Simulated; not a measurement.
Equation of state of aluminium, omega (AlB2-type)

Theory: DFT, revPBE, plane waves (420 eV) with PAW, scalar-relativistic. The PAW files were generated under PBE, with cores re-solved for the functional.

The cell is scaled uniformly from the relaxed one, with fractional coordinates and shape fixed. Energies are extrapolated to zero smearing, pressures are those at the given smearing. Magnetic state: spin not included.

| V (Å³/atom) | E − E₀ (meV/atom) | P (GPa) |
| --- | --- | --- |
| 15.355 | 67.5 | 11.31 |
| 16.053 | 28.4 | 6.78 |
| 16.751 | 7.0 | 3.11 |
| 17.449 | 0.0 | 0.14 |
| 18.147 | 4.7 | -2.27 |
| 18.845 | 18.9 | -4.21 |
| 19.542 | 40.8 | -5.78 |

**Question.** Fit a third-order Birch-Murnaghan equation.

**Answer.** V₀ = 17.49 Å³/atom, B₀ = 66 GPa, B₀′ = 4.2.

Run times: 7 timed runs behind this (revPBE equation of state; inputs of 3 atoms) took 1 to 1.5 s of wall time each (median 1.1 s), on 2 threads of Arm Neoverse V2. The hosts were shared, so the times are rough. The program was a development build.
